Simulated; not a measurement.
Computed with an electronic-structure code, DFT PBE, scalar-relativistic, plane waves, PAW. All cells share a 420 eV cutoff and Γ-centred k meshes spaced about 0.3 Å⁻¹ or finer (0.25 for metals, 2π included). No spin polarisation in the final relaxations.

Temperature and zero-point effects are left out. All come from trial cells, and lower structures may exist.

Question: These unrelaxed guesses for Si₅C₃ are each relaxed within their symmetry. Order them by the energy at which they end, lowest first.
1.

```cif
data_structure
_symmetry_space_group_name_H-M 'P-43m'
_symmetry_Int_Tables_number 215
_cell_length_a 4.7700
_cell_length_b 4.7700
_cell_length_c 4.7700
_cell_angle_alpha 90.000
_cell_angle_beta 90.000
_cell_angle_gamma 90.000
_cell_volume 108.53
loop_
_atom_site_label
_atom_site_type_symbol
_atom_site_symmetry_multiplicity
_atom_site_Wyckoff_symbol
_atom_site_fract_x
_atom_site_fract_y
_atom_site_fract_z
_atom_site_occupancy
Si1 Si 1 a 0.00000 0.00000 0.00000 1
Si2 Si 4 e 0.75000 0.25000 0.75000 1
C1 C 3 c 0.50000 0.50000 0.00000 1
```

2.

```cif
data_structure
_symmetry_space_group_name_H-M 'P3m1'
_symmetry_Int_Tables_number 156
_cell_length_a 3.4000
_cell_length_b 3.4000
_cell_length_c 10.8700
_cell_angle_alpha 90.000
_cell_angle_beta 90.000
_cell_angle_gamma 120.000
_cell_volume 108.82
loop_
_atom_site_label
_atom_site_type_symbol
_atom_site_symmetry_multiplicity
_atom_site_Wyckoff_symbol
_atom_site_fract_x
_atom_site_fract_y
_atom_site_fract_z
_atom_site_occupancy
Si1 Si 1 a 0.00000 0.00000 0.00000 1
Si2 Si 1 b 0.33333 0.66667 0.23900 1
Si3 Si 1 c 0.66667 0.33333 0.47800 1
Si4 Si 1 b 0.33333 0.66667 0.71800 1
Si5 Si 1 b 0.33333 0.66667 0.93800 1
C1 C 1 a 0.00000 0.00000 0.17900 1
C2 C 1 b 0.33333 0.66667 0.41900 1
C3 C 1 c 0.66667 0.33333 0.65800 1
```

3.

```cif
data_structure
_symmetry_space_group_name_H-M 'P-4m2'
_symmetry_Int_Tables_number 115
_cell_length_a 3.4000
_cell_length_b 3.4000
_cell_length_c 9.4000
_cell_angle_alpha 90.000
_cell_angle_beta 90.000
_cell_angle_gamma 90.000
_cell_volume 108.66
loop_
_atom_site_label
_atom_site_type_symbol
_atom_site_symmetry_multiplicity
_atom_site_Wyckoff_symbol
_atom_site_fract_x
_atom_site_fract_y
_atom_site_fract_z
_atom_site_occupancy
Si1 Si 2 g 0.50000 0.00000 0.38500 1
Si2 Si 2 g 0.00000 0.50000 0.16500 1
Si3 Si 1 a 0.00000 0.00000 0.00000 1
C1 C 2 f 0.50000 0.50000 0.27500 1
C2 C 1 d 0.00000 0.00000 0.50000 1
```

Answer: 3 (ends in P-4m2, 0 meV/atom), 2 (ends in P3m1, 24 meV/atom), 1 (ends in P-43m, 116 meV/atom). Even the lowest end lies +0.09 eV/atom against the elements.

Cells relaxed within their symmetry can be saddle points. Some structure types and database cells were kept out of the candidates from the start, so a known form may be missing.

Run times: 6 of the runs behind this (PBE cell relaxation; inputs of 8 atoms) needed 13 s to 4.2 min of wall time each (median 37 s), on one thread of Arm Neoverse V1. Launch command: `dft run input.yaml --threads 1 --pin off --max-ram 2560MiB --backend cpu --events-out ev --progress --plain --runs-dir out`. The hosts were shared, so the times are rough. The program was a development build.
